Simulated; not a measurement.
Level of theory: DFT PBE, scalar-relativistic, plane waves, PAW. All cells share a 420 eV cutoff and Γ-centred k meshes spaced at most about 0.3 Å⁻¹ (about 0.25 or finer for metals, 2π included). No spin polarisation in the final relaxations.

These are static total energies at zero pressure. All come from trial cells, and lower structures may exist.

Question: Order these relaxed structures of HfBr by energy, lowest first, with the energy over the lowest of them.
A.

```xyz
2
Lattice="3.3806 0.0000 0.0000 -1.6903 2.9277 0.0000 0.0000 0.0000 5.1464" Properties=species:S:1:pos:R:3 pbc="T T T"
Hf    0.0000    0.0000    2.5732
Br    0.0000    0.0000    0.0000
```

B.

```xyz
2
Lattice="3.4557 0.0000 0.0000 0.0000 3.4557 0.0000 0.0000 0.0000 3.4557" Properties=species:S:1:pos:R:3 pbc="T T T"
Hf    0.0000    0.0000    0.0000
Br    1.7279    1.7279    1.7279
```

C.

```xyz
2
Lattice="0.0000 3.0229 3.0229 3.0229 0.0000 3.0229 3.0229 3.0229 0.0000" Properties=species:S:1:pos:R:3 pbc="T T T"
Hf    0.0000    0.0000    0.0000
Br    4.5344    4.5344    4.5344
```

D.

```xyz
2
Lattice="0.0000 2.7934 2.7934 2.7934 0.0000 2.7934 2.7934 2.7934 0.0000" Properties=species:S:1:pos:R:3 pbc="T T T"
Hf    2.7934    2.7934    2.7934
Br    0.0000    0.0000    0.0000
```

Answer: A (0 meV/atom), B (408 meV/atom), D (765 meV/atom), C (860 meV/atom). Forms: A P6/mmm; B caesium chloride type, Pm-3m; D rock salt type, Fm-3m; C zinc blende type, F-43m. Counting Br atoms around Hf (those within 1.25 times the shortest such distance or 1.15 times the sum of covalent radii, 1.27 where that leaves under three): A has Hf 2; B has Hf 8; D has Hf 6; C has Hf 4.

These runs have no spin–orbit coupling, which can matter for Hf. In P6/mmm, Pm-3m, Fm-3m, F-43m an odd number of electrons in the primitive cell allows no gap without spin; a larger cell or a magnetic state could open one. A magnetic state wasn't ruled out in cells without spin, among them P6/mmm, Pm-3m, Fm-3m, F-43m. Cells relaxed within their symmetry can be saddle points. Some structure types and database cells were kept out of the candidates from the start, so a known form may be missing.

Time and hardware: 4 of the runs behind this (PBE cell relaxation; inputs of 2 atoms) took 28 to 69 s of wall time each, on one thread of Arm Neoverse V2. Launch command: `dft run input.yaml --threads 1 --pin off --max-ram 2560MiB --backend cpu --events-out ev --progress --plain --runs-dir out`. The hosts were shared, and the program was a development build.
